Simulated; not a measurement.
Level of theory: DFT PBE, scalar-relativistic, plane waves, PAW. Cutoff 420 eV, Γ-centred meshes of about 0.25 Å⁻¹ or finer for metals and 0.3 Å⁻¹ for insulators (2π included), Gaussian smearing. No spin polarisation.

These are static total energies at zero pressure.

Two relaxed structures of Ta2CN4:

1. Space group Immm (No. 71), orthorhombic, a = 3.199 Å, b = 4.195 Å, c = 13.865 Å. Ta has 6 N at 2.10–2.23 Å and 4 Ta at 2.97 Å; C has 2 N at 1.23 Å; around N on its first site lie 4 Ta at 2.10–2.12 Å; around N on its second site lie 1 C at 1.23 Å and 2 Ta at 2.23 Å.

2. Space group P-3m1 (No. 164), trigonal, a = 3.522 Å, c = 7.697 Å. Around Ta lie 4 N at 2.04–2.11 Å, 3 N at 2.50 Å and 3 Ta at 3.08 Å; C has 2 N at 1.24 Å; around N on its first site lie 1 C at 1.24 Å, 1 N at 2.47 Å and 3 Ta at 2.50 Å; around N on its second site lie 4 Ta at 2.04–2.11 Å.

Question: Which form is favoured at zero pressure, and by what margin per atom?

Answer: Cell 1 is lower, by 140 meV/atom. Cell 1 has space group Immm (No. 71), 13.3 Å³/atom and no gap on its mesh; cell 2 has space group P-3m1 (No. 164), 11.8 Å³/atom and no gap. Counting N atoms around C and Ta (those within 1.25 times the shortest such distance or 1.15 times the sum of covalent radii, 1.27 where that leaves under three; a plus sign parts nearer from farther groups), cell 1 has Ta 6, C 2 and cell 2 has Ta 4+3, C 2. The lower one is the more open, so pressure narrows the difference. Both come from trial cells of a structure search.

Spin–orbit coupling, which can matter for Ta, is left out. Trial moments fell under 0.15 μB along the way in Immm and P-3m1; another start might hold them. Cells relaxed within their symmetry can be saddle points.

Wall times, where recorded: PBE single point (3 runs, 7 atoms), 7.4 to 28 s each on one thread; PBE cell relaxation (2 runs, 7 atoms), 64 s to 5.9 min each on one thread; PBE phonon run, 10 min on 3 threads. They ran on Arm Neoverse V2. Launch command of the longest: `dft run input.yaml --threads 3 --pin off --max-ram 7680MiB --backend cpu --events-out ev --progress --plain --runs-dir out`. Each time covers all that its run computed. The hosts were shared with other jobs. The program was a development build.
